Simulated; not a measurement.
# Bi2Rh: the cost of one run

Computed, not measured: unnamed code, DFT, PBE, no spin polarisation, plane waves, PAW.

## Step 1: Geometry

The structure is tetragonal, space group I4/mcm (No. 140). The conventional cell has a = 6.646 Å, b = 6.646 Å, c = 5.806 Å, α = 90.00°, β = 90.00°, γ = 90.00°. Rh (site symmetry 422) is surrounded by 8 Bi at 2.87 Å and 2 Rh at 2.90 Å. Around Bi (site symmetry m2m) lie 4 Rh at 2.87 Å and 1 Bi at 3.12 Å.

The coordinates stand in the input below.

It is a restart: the density comes from an earlier run on this cell.

## Step 2: Self-consistent run

input.yaml

```yaml
crystal:
  lattice:
    - [-3.32285387, 3.32285387, 2.90314155]
    - [3.32285387, -3.32285387, 2.90314155]
    - [3.32285387, 3.32285387, -2.90314155]
  atoms:
    - { symbol: Rh, position: [0.25, 0.25, 0.0] }
    - { symbol: Rh, position: [0.75, 0.75, 0.0] }
    - { symbol: Bi, position: [0.666, 0.166, 0.832] }
    - { symbol: Bi, position: [0.166, 0.334, 0.5] }
    - { symbol: Bi, position: [0.334, 0.834, 0.168] }
    - { symbol: Bi, position: [0.834, 0.666, 0.5] }
  symmetry: { tolerance: 0.0003 }
kpoints:
  mp_grid: { grid: [8, 8, 8], shift: [0, 0, 0] }
  band_path:
    path:
      - [0.0, 0.0, 0.0]
      - [0.0, 0.0, 0.5]
      - [-0.5, 0.5, 0.5]
      - [0.0, 0.0, 0.0]
      - [0.44083321, 0.44083321, -0.44083321]
      - [-0.44083321, 0.55916679, 0.44083321]
      - [-0.5, 0.5, 0.5]
      - [0.0, 0.0, 0.5]
      - [0.25, 0.25, 0.25]
      - [0.0, 0.5, 0.0]
      - [0.0, 0.0, 0.0]
    npoints: 6
magnetization:
  spin_polarized: false
scf:
  occupations: { method: fermi_dirac }
  lower_state_search: "off"
  max_iter: 200
hamiltonian:
  pseudopotentials: { kind: paw }
  xc: pbe
basis:
  ecutwfc: 420
  fft_grid_basis: typed
output:
  forces: true
  stress: true
  eigenvalues: true
  bader: true
  populations: true
  elf: true
  write_potential: true
  volumetric_format: npy
  dos:
    e_range: [-12, 8]
    de: 0.05
    projected: { site_lists: { Bi: [Bi], Rh: [Rh] } }
checkpoint:
  read: saved_state
```

What time and memory should one allow on 1 thread of an Arm CPU, shared host?

About 85 s, with a peak of 0.61 GiB.
